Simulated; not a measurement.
Formation energy of ThP in the rocksalt structure

The computed numbers are results of PBE, scalar-relativistic (no spin polarisation) in a plane-wave PAW code at 420 eV, Γ-centred 10×10×10 mesh, 0.05 eV Gaussian smearing. The datasets are the program's generated set soft_2.

The start was a prototype's sites filled with these elements; the Crystallography Open Database holds the compound in this structure.

The structure is cubic, space group Fm-3m (No. 225). Conventional cell: a = 5.857 Å, b = 5.857 Å, c = 5.857 Å, α = 90.00°, β = 90.00°, γ = 90.00°. Th (site symmetry m-3m) has 6 P at 2.93 Å as nearest neighbours. P (site symmetry m-3m) has 6 Th at 2.93 Å as nearest neighbours. (Shells end 15 % past the nearest neighbour.)

The elements were computed in their standard states with the same datasets, cutoff and functional (metals past bismuth relaxed, though not below 94.5 % of their measured volumes, the rest of the way estimated from pressure and bulk modulus). Absolute energies hang on the potentials; compare differences alone.

Energy of the relaxed cell (2 atoms, smearing extrapolated to zero): -13992.492 eV. Elements, in eV/atom: Th -13233.677, P -755.674.

Problem. What is the formation energy?

Solution. [-13992.492 − (1 × -13233.677 + 1 × -755.674)] / 2 = -1.57 eV/atom, or -151 kJ per mole of atoms.

The value is for 0 K, without zero-point energy. A negative value shows stability against the elements alone, not against other compounds or structures.

The calculation's cell holds 17 valence electrons, an odd number. Without magnetic order each band takes two, so one stays part-filled and the crystal must be a metal. (Only strong correlation, outside this picture, could make a Mott insulator of it.) A formal count (Th⁴⁺, P³⁻) leaves 1 electron a formula unit beyond the anions' closed shells. It goes into the bands above the anion p states, which fits the metal found.

No spin–orbit coupling, a notable omission for heavy elements. Spin polarisation wasn't tried.

Run times: 8 of the runs behind this (PBE single point; inputs of 2 atoms) took 1.9 to 11 s of wall time each (median 2 s), on 2 threads (processor not recorded). The program was a development build.
